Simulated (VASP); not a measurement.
# Driving VASP from ASE on AlN

Do ASE scripts that read AlN from different structure formats give one answer, and do several routes find one equilibrium volume? All runs use r2SCAN. Left out of this account: 1 further run (self-consistent run: a reference on another mesh). The start is a cell from a database of measured crystal structures.

Main program and level: VASP 6.6.1; r2SCAN; plane waves and PAW (Al, N).

### 1. The structure

Symmetry: P6_3mc, No. 186, hexagonal system. The conventional cell has a = 3.110 Å, b = 3.110 Å, c = 4.980 Å, α = 90.00°, β = 90.00°, γ = 120.00°. Nearest to Al lie 4 N at 1.89 to 1.90 Å. N has 4 Al at 1.89 to 1.90 Å nearest. Farther neighbours and most contacts between anions are not listed.

As a file:

```
Al N
1.0
     3.11000    0.00000    0.00000
    -1.55500    2.69334    0.00000
     0.00000    0.00000    4.98000
Al N
2 2
Direct
  0.66667 0.33333 0.00000
  0.33333 0.66667 0.50000
  0.66667 0.33333 0.38200
  0.33333 0.66667 0.88200
```

### 2. Self-consistent run (r2SCAN, through ASE)

A single point through ASE, with the structure typed into the script.

run.py

```python
import numpy as np
from ase.calculators.vasp import Vasp
from ase import Atoms
from ase.dft.bandgap import bandgap

atoms = Atoms(['Al', 'Al', 'N', 'N'],
              cell=[[3.11, 0.0, 0.0], [-1.555, 2.69333901, 0.0], [0.0, 0.0, 4.98]],
              scaled_positions=[[0.66666667, 0.33333333, 0.0], [0.33333333, 0.66666667, 0.5], [0.66666667, 0.33333333, 0.382], [0.33333333, 0.66666667, 0.882]],
              pbc=True)

calc = Vasp(
    xc='r2scan',
    pp='PBE',
    prec='Accurate',
    encut=520,
    ediff=1e-06,
    nelm=100,
    ismear=-1,
    sigma=0.05,
    lreal=False,
    algo='Normal',
    lasph=True,
    nbands=14,
    lorbit=11,
    lwave=False,
    lcharg=False,
    kpar=4,
    isif=2,
    pp_version='64',
    setups={'Al': '', 'N': ''},
    kpts=(9, 9, 5),
    gamma=True,
    txt='vasp.out',
)
atoms.calc = calc

print("energy (eV):", round(atoms.get_potential_energy(), 6))
print("Fermi level (eV):", round(calc.get_fermi_level(), 4))
print("forces (eV/A):")
print(np.round(atoms.get_forces(), 4))
print("stress (GPa, Voigt, tension positive):", np.round(atoms.get_stress() * 160.21766, 3))
gap, p1, p2 = bandgap(calc, direct=False)
print("gap on the mesh (eV):", round(gap, 4))
```

Potentials, in the order of the species: Al and N (PBE family, release 64).

Run with:

```
> export ASE_VASP_COMMAND="mpirun -np 4 vasp_std"
> python run.py
```

What it wrote:

```text
energy (eV): -38.456
Fermi level (eV): 6.941
forces (eV/A):
[[-0.     -0.      0.0162]
 [-0.     -0.      0.0162]
 [ 0.      0.     -0.0162]
 [-0.     -0.     -0.0162]]
stress (GPa, Voigt, tension positive): [ 1.004  1.004  0.889 -0.     0.    -0.   ]
gap on the mesh (eV): 4.8889
```

It took 15 s on 4 MPI ranks of Intel Xeon Platinum 8488C (Sapphire Rapids), shared host; peak memory 0.61 GiB; 46 s of CPU time.

The logs omit lines about the potential files and the build; timing stands in the text.

ASE turned this into the INCAR:

```
ENCUT = 520.000000
SIGMA = 0.050000
EDIFF = 1.00e-06
ALGO = Normal
METAGGA = R2SCAN
PREC = Accurate
ISIF = 2
ISMEAR = -1
KPAR = 4
LORBIT = 11
NBANDS = 14
NELM = 100
LASPH = .TRUE.
LCHARG = .FALSE.
LWAVE = .FALSE.
LREAL = .FALSE.
```

ASE turned this into the KPOINTS:

```
KPOINTS created by Atomic Simulation Environment
0
Gamma
9 9 5
0 0 0
```

vasp.out:

```text
[banner, memory and clock lines left out]
running    4 mpi-ranks, on    1 nodes
 distrk:  each k-point on    1 cores,    4 groups
 distr:  one band on    1 cores,    1 groups

 POSCAR found type information on POSCAR AlN
 POSCAR found :  2 types and       4 ions
|                                                                             |
|               ----> ADVICE to this user running VASP <----                  |
|                                                                             |
|     You enforced a specific xc type in the INCAR file but a different       |
|     [... a line on the potential file left out ...]
|     I HOPE YOU KNOW WHAT YOU ARE DOING!                                     |
|                                                                             |

 LDA part: xc-table for (None), standard interpolation
 POSCAR, INCAR and KPOINTS ok, starting setup
 FFT: planning ... GRIDC
 FFT: planning ... GRID_SOFT
 FFT: planning ... GRID
 WAVECAR not read
 entering main loop
       N       E                     dE             d eps       ncg     rms          rms(c)
DAV:   1     0.372381013517E+02    0.37238E+02   -0.78023E+03  1008   0.106E+03
DAV:   2    -0.431007017112E+02   -0.80339E+02   -0.74278E+02  1364   0.212E+02
DAV:   3    -0.470821946888E+02   -0.39815E+01   -0.39679E+01  1320   0.502E+01
DAV:   5    -0.471113959406E+02   -0.39586E-03   -0.39583E-03  1320   0.580E-01    0.126E+01
DAV:   6    -0.381376730748E+02    0.89737E+01   -0.10037E+01  1230   0.232E+01    0.519E+00
DAV:   7    -0.384138065922E+02   -0.27613E+00   -0.13477E+00  1254   0.812E+00    0.336E+00
DAV:   8    -0.384656516670E+02   -0.51845E-01   -0.91902E-02  1080   0.319E+00    0.868E-01
DAV:   9    -0.384555681068E+02    0.10084E-01   -0.28276E-02  1314   0.136E+00    0.226E-01
DAV:  10    -0.384560617985E+02   -0.49369E-03   -0.25211E-03  1248   0.369E-01    0.107E-01
DAV:  11    -0.384559997724E+02    0.62026E-04   -0.11815E-04  1332   0.974E-02    0.256E-02
   1 F= -.38456000E+02 E0= -.38456000E+02  d E =-.144765E-10
```

OUTCAR, selected parts (step 2):

```text
ion  position               nearest neighbor table
   1  0.667  0.333  0.000-   4 1.89   4 1.89   4 1.89   3 1.90   2 3.07   2 3.07   2 3.07   2 3.07
                             2 3.07   2 3.07
   2  0.333  0.667  0.500-   3 1.89   3 1.89   3 1.89   4 1.90   1 3.07   1 3.07   1 3.07   1 3.07
                             1 3.07   1 3.07
   3  0.667  0.333  0.382-   2 1.89   2 1.89   2 1.89   1 1.90
   4  0.333  0.667  0.882-   1 1.89   1 1.89   1 1.89   2 1.90

  LATTYP: Found a hexagonal cell.
 ALAT       =     3.1100000000
 C/A-ratio  =     1.6012861736

 Subroutine GETGRP returns: Found 12 space group operations
 (whereof  6 operations were pure point group operations)

The static configuration has the point symmetry C_3v.
 The point group associated with its full space group is C_6v.

 Found     36 irreducible k-points:

   k-points           NKPTS =     36   k-points in BZ     NKDIM =     36   number of bands    NBANDS=     14

   dimension x,y,z NGX =    24 NGY =   24 NGZ =   40
   dimension x,y,z NGXF=    48 NGYF=   48 NGZF=   80

   ENCUT  =  520.0 eV  38.22 Ry    6.18 a.u.   5.78  5.78  9.26*2*pi/ulx,y,z

   NELECT =      16.0000    total number of electrons

 k-points in reciprocal lattice and weights: KPOINTS created by Atomic Simulation Env
   0.00000000  0.00000000  0.00000000       0.002
   0.11111111 -0.00000000  0.00000000       0.015
   0.22222222 -0.00000000  0.00000000       0.015
   0.33333333 -0.00000000  0.00000000       0.015
   0.44444444 -0.00000000  0.00000000       0.015
   0.11111111  0.11111111  0.00000000       0.015
   0.22222222  0.11111111  0.00000000       0.030
   0.33333333  0.11111111  0.00000000       0.030
   0.44444444  0.11111111  0.00000000       0.015
[...]
0.33333333  0.22222222  0.40000000       0.059
   0.33333333  0.33333333  0.40000000       0.010

 average (electrostatic) potential at core
       1 -74.5544       2 -74.5544       3 -62.7537       4 -62.7537

 E-fermi :   6.9410

 k-point     1 :       0.0000    0.0000    0.0000
  band No.  band energies     occupation
    ...
      4       5.0066      2.00000
      5       5.0066      2.00000
      6       5.6692      2.00000
      7       5.6692      2.00000
      8       5.9051      2.00000
      9      10.7940      0.00000
     10      13.4066      0.00000
     11      17.4995      0.00000
     12      17.9131      0.00000
     13      17.9131      0.00000
    ...

 k-point     2 :       0.1111   -0.0000    0.0000
  band No.  band energies     occupation
    ...
      4       4.3081      2.00000
      5       4.8062      2.00000
      6       5.0021      2.00000
      7       5.6420      2.00000
      8       5.8328      2.00000
      9      11.4795      0.00000
     10      14.0247      0.00000
     11      16.7474      0.00000
     12      16.9844      0.00000
     13      18.3902      0.00000
    ...

 k-point     3 :       0.2222   -0.0000    0.0000
  band No.  band energies     occupation
    ...
      4       2.8005      2.00000
      5       3.7329      2.00000
      6       4.3931      2.00000
      7       5.5118      2.00000
      8       5.5680      2.00000
      9      12.6270      0.00000
     10      14.4994      0.00000
     11      15.0676      0.00000
     12      16.6667      0.00000
     13      18.5777      0.00000
    ...

  Total       -0.2614761     -0.2614761     -0.2315310      0.0000000     -0.0000000     -0.0000000
  in kB      -10.0429636    -10.0429636     -8.8928083      0.0000000     -0.0000000     -0.0000000
  external PRESSURE =      -9.6595785 kB  Pullay stress =       0.0000000 kB

  energy-cutoff  :      520.00
  volume of cell :       41.71
      direct lattice vectors                 reciprocal lattice vectors
     3.110000000  0.000000000  0.000000000     0.321543408  0.185643173  0.000000000
    -1.555000000  2.693339010  0.000000000     0.000000000  0.371286346  0.000000000
     0.000000000  0.000000000  4.980000000     0.000000000  0.000000000  0.200803213

 POSITION                                       TOTAL-FORCE (eV/Angst)
 -----------------------------------------------------------------------------------
      1.55500      0.89778      0.00000        -0.000000     -0.000000      0.016191
     -0.00000      1.79556      2.49000        -0.000000     -0.000000      0.016191
      1.55500      0.89778      1.90236         0.000000      0.000000     -0.016191
     -0.00000      1.79556      4.39236        -0.000000     -0.000000     -0.016191
 -----------------------------------------------------------------------------------
    total drift:                                0.000002     -0.000001     -0.017684

  FREE ENERGIE OF THE ION-ELECTRON SYSTEM (eV)
  ---------------------------------------------------
  free  energy   TOTEN  =       -38.4560000256 eV

  energy  without entropy=      -38.4560000256  energy(sigma->0) =      -38.45600003

 total charge
# of ion       s       p       d       tot
------------------------------------------
    1        0.367   0.448   0.000   0.815
    2        0.367   0.448   0.000   0.815
    3        1.230   2.671   0.000   3.901
    4        1.230   2.671   0.000   3.901
--------------------------------------------------
tot          3.194   6.239   0.000   9.433

[... 3 further parts left out ...]
```

The gap is read on the k-mesh alone, so it is an upper bound where the band edges lie off the mesh. The PAW data sets were made with PBE, which is usual practice but a small mismatch for other functionals.

Numbers from this step:

- SCF cycles: 12
- electrons: 16
- bands: 14
- irreducible k-points: 36
- symmetry operations: 12
- free energy (TOTEN): -38.46 eV
- Fermi energy: 6.941 eV
- pressure: -0.9660 GPa
- metallic: no
- valence top at k: 0, 0, 0
- conduction bottom at k: 0, 0, 0
- least direct gap at k: 0, 0, 0
- gap on the k-mesh: 4.889 eV
- least direct gap on the k-mesh: 4.889 eV

The pressure is -0.97 GPa and the largest force 0.016 eV/Å, so the cell is not at a minimum at these settings.

### 3. Self-consistent run (r2SCAN, through ASE), try 2

The single point through ASE, with the structure read from a CIF with its space group. The mesh changes to 7×7×4, so this is no clean test of the format.

run.py: that of step 2 with these lines changed.

```diff
@@ -2,9 +2,6 @@
 from ase.calculators.vasp import Vasp
-from ase import Atoms
+from ase.io import read
 from ase.dft.bandgap import bandgap
 
-atoms = Atoms(['Al', 'Al', 'N', 'N'],
-              cell=[[3.11, 0.0, 0.0], [-1.555, 2.69333901, 0.0], [0.0, 0.0, 4.98]],
-              scaled_positions=[[0.66666667, 0.33333333, 0.0], [0.33333333, 0.66666667, 0.5], [0.66666667, 0.33333333, 0.382], [0.33333333, 0.66666667, 0.882]],
-              pbc=True)
+atoms = read('AlN.cif')
 
@@ -30,3 +27,3 @@
     setups={'Al': '', 'N': ''},
-    kpts=(9, 9, 5),
+    kpts=(7, 7, 4),
     gamma=True,
```

AlN.cif

```cif
data_AlN
_cell_length_a 3.11000000
_cell_length_b 3.11000000
_cell_length_c 4.98000000
_cell_angle_alpha 90.00000000
_cell_angle_beta 90.00000000
_cell_angle_gamma 120.00000000
_space_group_name_H-M_alt 'P6_3mc'
_space_group_name_Hall 'P 6c -2c'
_space_group_IT_number 186
loop_
_space_group_symop_operation_xyz
'x,y,z'
'x-y,x,z+1/2'
'-y,x-y,z'
'-x,-y,z+1/2'
'-x+y,-x,z'
'y,-x+y,z+1/2'
'y,x,z+1/2'
'x,x-y,z'
'x-y,-y,z+1/2'
'-y,-x,z'
'-x,-x+y,z+1/2'
'-x+y,y,z'
loop_
_atom_site_label
_atom_site_type_symbol
_atom_site_symmetry_multiplicity
_atom_site_Wyckoff_symbol
_atom_site_fract_x
_atom_site_fract_y
_atom_site_fract_z
_atom_site_occupancy
Al1 Al 2 b 0.6666666667 0.3333333333 0.0000000000 1
N1 N 2 b 0.6666666667 0.3333333333 0.3820000000 1
```

What it wrote:

```text
energy (eV): -38.455803
Fermi level (eV): 6.9412
forces (eV/A):
[[-0.     0.     0.016]
 [ 0.    -0.     0.016]
 [ 0.    -0.    -0.016]
 [ 0.     0.    -0.016]]
stress (GPa, Voigt, tension positive): [ 1.02   1.02   0.914  0.    -0.    -0.   ]
gap on the mesh (eV): 4.8887
```

Elapsed: 13 s, on 4 MPI ranks; peak memory 0.58 GiB.

ASE turned this into the INCAR:

```
ENCUT = 520.000000
SIGMA = 0.050000
EDIFF = 1.00e-06
ALGO = Normal
METAGGA = R2SCAN
PREC = Accurate
ISIF = 2
ISMEAR = -1
KPAR = 4
LORBIT = 11
NBANDS = 14
NELM = 100
LASPH = .TRUE.
LCHARG = .FALSE.
LWAVE = .FALSE.
LREAL = .FALSE.
```

The KPOINTS that ASE wrote:

```
KPOINTS created by Atomic Simulation Environment
0
Gamma
7 7 4
0 0 0
```

vasp.out:

```text
[banner, memory and clock lines left out]
running    4 mpi-ranks, on    1 nodes
 distrk:  each k-point on    1 cores,    4 groups
 distr:  one band on    1 cores,    1 groups

 POSCAR found type information on POSCAR AlN
 POSCAR found :  2 types and       4 ions
 [... a notice as in an earlier step ...]

 LDA part: xc-table for (None), standard interpolation
 POSCAR, INCAR and KPOINTS ok, starting setup
 FFT: planning ... GRIDC
 FFT: planning ... GRID_SOFT
 FFT: planning ... GRID
 WAVECAR not read
 entering main loop
       N       E                     dE             d eps       ncg     rms          rms(c)
DAV:   1     0.356765075510E+02    0.35677E+02   -0.77406E+03   672   0.106E+03
DAV:   2    -0.430646074531E+02   -0.78741E+02   -0.72075E+02   884   0.211E+02
DAV:   3    -0.470811580063E+02   -0.40166E+01   -0.40025E+01   900   0.510E+01
DAV:   4    -0.471109606249E+02   -0.29803E-01   -0.29800E-01   762   0.501E+00
DAV:   5    -0.471113760488E+02   -0.41542E-03   -0.41541E-03   936   0.596E-01    0.126E+01
DAV:   6    -0.381406652452E+02    0.89707E+01   -0.10035E+01   834   0.232E+01    0.518E+00
DAV:   7    -0.384137209284E+02   -0.27306E+00   -0.13015E+00   810   0.807E+00    0.336E+00
DAV:   8    -0.384654015131E+02   -0.51681E-01   -0.89943E-02   714   0.318E+00    0.870E-01
DAV:   9    -0.384553330360E+02    0.10068E-01   -0.27632E-02   864   0.135E+00    0.223E-01
DAV:  10    -0.384558892505E+02   -0.55621E-03   -0.32135E-03   816   0.389E-01    0.111E-01
DAV:  11    -0.384558022600E+02    0.86991E-04   -0.18416E-04   888   0.116E-01    0.254E-02
DAV:  12    -0.384558029343E+02   -0.67429E-06   -0.79600E-06   816   0.246E-02
   1 F= -.38455803E+02 E0= -.38455803E+02  d E =-.180243E-10
```

From OUTCAR (step 3):

```text
 Found     24 irreducible k-points:

   k-points           NKPTS =     24   k-points in BZ     NKDIM =     24   number of bands    NBANDS=     14

   NELECT =      16.0000    total number of electrons

 E-fermi :   6.9412

 k-point     1 :       0.0000    0.0000    0.0000
  band No.  band energies     occupation
    ...
      4       5.0070      2.00000
      5       5.0070      2.00000
      6       5.6697      2.00000
      7       5.6697      2.00000
      8       5.9055      2.00000
      9      10.7942      0.00000
     10      13.4067      0.00000
     11      17.4998      0.00000
     12      17.9131      0.00000
     13      17.9131      0.00000
    ...

 k-point     2 :       0.1429    0.0000    0.0000
  band No.  band energies     occupation
    ...
      4       3.9155      2.00000
      5       4.6613      2.00000
      6       4.6976      2.00000
      7       5.6166      2.00000
      8       5.7808      2.00000
      9      11.8214      0.00000
     10      14.3102      0.00000
     11      16.2789      0.00000
     12      16.6902      0.00000
     13      18.6844      0.00000
    ...

  Total       -0.2655229     -0.2655229     -0.2379400      0.0000000      0.0000000      0.0000000
  in kB      -10.1983945    -10.1983945     -9.1389706      0.0000000      0.0000000      0.0000000
  external PRESSURE =      -9.8452532 kB  Pullay stress =       0.0000000 kB

  energy-cutoff  :      520.00
  volume of cell :       41.71
      direct lattice vectors                 reciprocal lattice vectors
     3.110000000  0.000000000  0.000000000     0.321543408  0.185643173  0.000000000
    -1.555000000  2.693339006  0.000000000     0.000000000  0.371286347  0.000000000
     0.000000000  0.000000000  4.980000000     0.000000000  0.000000000  0.200803213

 POSITION                                       TOTAL-FORCE (eV/Angst)
 -----------------------------------------------------------------------------------
      1.55500      0.89778      0.00000        -0.000000      0.000000      0.015992
      0.00000      1.79556      2.49000         0.000000     -0.000000      0.015992
      1.55500      0.89778      1.90236         0.000000     -0.000000     -0.015992
      0.00000      1.79556      4.39236         0.000000      0.000000     -0.015992
 -----------------------------------------------------------------------------------
    total drift:                               -0.000000     -0.000000     -0.017690

  FREE ENERGIE OF THE ION-ELECTRON SYSTEM (eV)
  ---------------------------------------------------
  free  energy   TOTEN  =       -38.4558029343 eV

  energy  without entropy=      -38.4558029343  energy(sigma->0) =      -38.45580293

 total charge
# of ion       s       p       d       tot
------------------------------------------
    1        0.367   0.448   0.000   0.815
    2        0.367   0.448   0.000   0.815
    3        1.230   2.671   0.000   3.901
    4        1.230   2.671   0.000   3.901
--------------------------------------------------
tot          3.194   6.239   0.000   9.432

[... 6 parts as in an earlier step ...]

[... 6 further parts left out ...]
```

This step gave:

```yaml
irreducible_k_points: 24
pressure: -0.9845 GPa
```

The energy lies +0.05 meV an atom from the first script, on another mesh.

[end of part 1 of 3]

[Lines on the potential files, build, host, timing and source positions are cut from VASP's logs without a mark.]

[Logs are printed without paths, hosts, clocks, repeated set-up lines and the standing remarks that a program may print on its own settings, such as how far it seeks lower states.]

[Hosts, paths, dates, database ids (printed as entryN), source tags and the programs' standing remarks are cut or masked in the printed files.]

[A measured line is paired with the nearest computed mode of its activity, which favours agreement.]

[In band tables of VASP the shares of atoms and orbitals are scaled to a sum of 1 inside the atoms' spheres.]
